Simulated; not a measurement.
All numbers below come from DFT PBE, scalar-relativistic, plane waves, PAW. All cells share a 420 eV cutoff and Γ-centred k meshes spaced about 0.3 Å⁻¹ or finer (0.25 for metals, 2π included). These runs have no spin polarisation.

All energies are static (0 K, no zero-point motion).

Two relaxed structures of Ti4AlN3:

A.

Space group R-3m:H (No. 166). a = 2.996 Å, b = 2.996 Å, c = 35.420 Å, α = 90.00°, β = 90.00°, γ = 120.00°
```json
{"atom": "Ti", "site": "6c", "symmetry": "3m", "x": "0.0000", "y": "0.0000", "z": "0.8689"}
{"atom": "Ti", "site": "6c", "symmetry": "3m", "x": "0.6667", "y": "0.3333", "z": "0.7314"}
{"atom": "Al", "site": "3a", "symmetry": "-3m", "x": "0.0000", "y": "0.0000", "z": "0.0000"}
{"atom": "N", "site": "6c", "symmetry": "3m", "x": "0.3333", "y": "0.6667", "z": "0.9034"}
{"atom": "N", "site": "3b", "symmetry": "-3m", "x": "0.6667", "y": "0.3333", "z": "0.8333"}
```

B.

Space group P6_3/mmc (No. 194). a = 2.993 Å, b = 2.993 Å, c = 23.466 Å, α = 90.00°, β = 90.00°, γ = 120.00°
```
atom  site  symmetry       x       y       z
  Ti    4e       3m. 0.0000  0.0000  0.3458
  Ti    4f       3m. 0.3333  0.6667  0.4462
  Al    2c      -6m2  0.6667  0.3333  0.7500
   N    4f       3m. 0.6667  0.3333  0.3945
   N    2a      -3m. 0.0000  0.0000  0.5000
```

**Question.** Which would you expect to be lower, and how large is the difference?

**Answer.** B is lower, by 42 meV/atom. A has space group R-3m (No. 166), 11.5 Å³/atom and no gap on its mesh; B has space group P6_3/mmc (No. 194), 11.4 Å³/atom and no gap. In A, Ti on its first site is surrounded by 6 N at 2.12–2.14 Å and 12 Ti at 2.92–3.06 Å; Al has 6 Ti at 2.87 Å and 6 Al at 3.00 Å; N on a site of symmetry 3m has 6 Ti at 2.07–2.12 Å; 2 more sites not described. In B, around Ti on its first site lie 3 N at 2.07 Å, 3 Al at 2.84 Å and 9 Ti at 2.92–2.99 Å; Al is surrounded by 6 Ti at 2.84 Å and 6 Al at 2.99 Å; N on a site of symmetry 3m is surrounded by 6 Ti at 2.07–2.11 Å; 2 more sites not described. Both come from trial cells of a structure search. The part of the Crystallography Open Database at hand lists Ti4AlN3 in space group No. 194, among them P6_3/mmc; no cell here was matched to those entries.

Trial moments fell under 0.15 μB along the way in P6_3/mmc; another start might hold them. Cells relaxed within their symmetry can be saddle points.

The two cells contain essentially the same rock-salt-like Ti–N slabs, with N in octahedral holes and nearly identical Ti–N distances, so the 42 meV/atom preference for B must come mainly from how the slabs join across the Al layer. In B, Al lies on a mirror plane that makes neighbouring slabs twins and gives it a trigonal prism of Ti. In A, the slabs are staggered and Al sits in a trigonal antiprism. The prism is the usual environment of the A element in MAX phases, and B has the familiar hexagonal stacking of this compound.

The shorter Ti–Al contacts in B, 2.84 Å against 2.87 Å, and its slightly smaller volume suggest better Ti d–Al p overlap, though distances alone cannot separate this from Ti–Ti interactions across the Al layer. As the strong Ti–N framework is common to both, the energy difference measures a stacking preference, not the cohesion of the nitride slabs. It leaves open whether B resists decomposition into TiN and Al-richer phases.

Cost: 3 of the runs behind this (PBE cell relaxation; inputs of 8 to 16 atoms) took 1.8 to 4.4 min of wall time each, on one thread of Arm Neoverse V2. Launch command: `dft run input.yaml --threads 1 --pin off --max-ram 2560MiB --backend cpu --events-out ev --progress --plain --runs-dir out`. The hosts were shared, so the times are rough. The program was a development build.
